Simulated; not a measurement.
**Rh, simple cubic: geometry optimisation**

Method: DFT, PBE, plane waves (420 eV) with PAW, scalar-relativistic.

k-point mesh 13×13×13, Fermi-Dirac smearing 0.1 eV, no spin polarisation. Cell and atoms relax.

Starting structure:

```yaml
crystal:
  lattice:
    - [2.4580591709, 0.0, 0.0]
    - [0.0, 2.4580591709, 0.0]
    - [0.0, 0.0, 2.4580591709]
  atoms:
    - { symbol: Rh, position: [0.0, 0.0, 0.0] }
hamiltonian:
  xc: pbe
  pseudopotentials:
    kind: paw
    paw:
      Rh: "pseudopotentials/Rh.paw"
basis:
  ecutwfc: 420
  fft_grid_basis: typed
kpoints:
  mp_grid: { grid: [13, 13, 13], shift: [0, 0, 0] }
magnetization:
  spin_polarized: false
scf:
  occupations: { method: fermi_dirac, width: 0.1 }
relax:
  max_steps: 60
  f_tol: 0.01
  cell: {}
```

**Question.** What cell does the relaxation end in?

**Answer.** Pm-3m with a = 2.537 Å; 16.33 Å³ per atom against 14.85 at the start (10.0 %).

**Question.** How much energy does the relaxation gain?

**Answer.** 93.0 meV per atom.

Time and hardware: the PBE relaxation behind this took 9.1 s (wall time) on one thread of Intel Xeon Platinum 8259CL (Skylake/Cascade Lake). The host was shared, so the time is rough. The program was a development build.
